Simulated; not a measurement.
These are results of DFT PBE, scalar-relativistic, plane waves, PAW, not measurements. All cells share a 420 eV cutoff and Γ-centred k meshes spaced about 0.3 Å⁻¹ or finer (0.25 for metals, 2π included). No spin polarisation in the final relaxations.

All energies are static (0 K, no zero-point motion). All come from trial cells, and lower structures may exist.

Question: Order these relaxed structures of Ge5Pt by energy, lowest first, with the energy over the lowest of them.
A. Space group C2/m (No. 12), monoclinic, a = 6.264 Å, b = 6.247 Å, c = 6.235 Å, β = 92.3°. Around Ge on a site of symmetry 1 lie 2 Pt at 2.64–2.66 Å and 8 Ge at 2.73–3.31 Å; Ge on a site of symmetry 2/m is surrounded by 8 Ge at 2.73–2.79 Å; around Pt lie 8 Ge at 2.64–2.66 Å.
B. Space group P-3m1 (No. 164), trigonal, a = 4.068 Å, c = 18.424 Å. Ge on its first site is surrounded by 4 Ge at 2.49–2.51 Å; Ge on its second site is surrounded by 4 Ge at 2.49–2.51 Å; Ge on its third site is surrounded by 4 Ge at 2.49–2.51 Å; Pt is surrounded by 7 Ge at 2.54–2.73 Å; 2 more sites not described.

Answer: B (0 meV/atom), A (104 meV/atom). Forms: B P-3m1; A C2/m. Counting Ge atoms around Pt (those within 1.25 times the shortest such distance or 1.15 times the sum of covalent radii, 1.27 where that leaves under three): B has Pt 7; A has Pt 8. B holds Ge–Ge nets (shortest 2.49 Å); in A the shortest Ge–Ge distance is 2.73 Å, near bonding range too.

These runs have no spin–orbit coupling, which can matter for Pt. With atoms moved at random, P-3m1 came back. Without a clear test, and held by symmetry: C2/m. Some types were kept out of the candidates beforehand, so the set may lack a known form.

Run times: 4 of the runs behind this (PBE cell relaxation; inputs of 6 to 12 atoms) took 51 s to 10 min of wall time each, on one thread of Arm Neoverse V2. Launch command: `dft run input.yaml --threads 1 --pin off --max-ram 2560MiB --backend cpu --events-out ev --progress --plain --runs-dir out`. The hosts were shared, and the program was a development build.
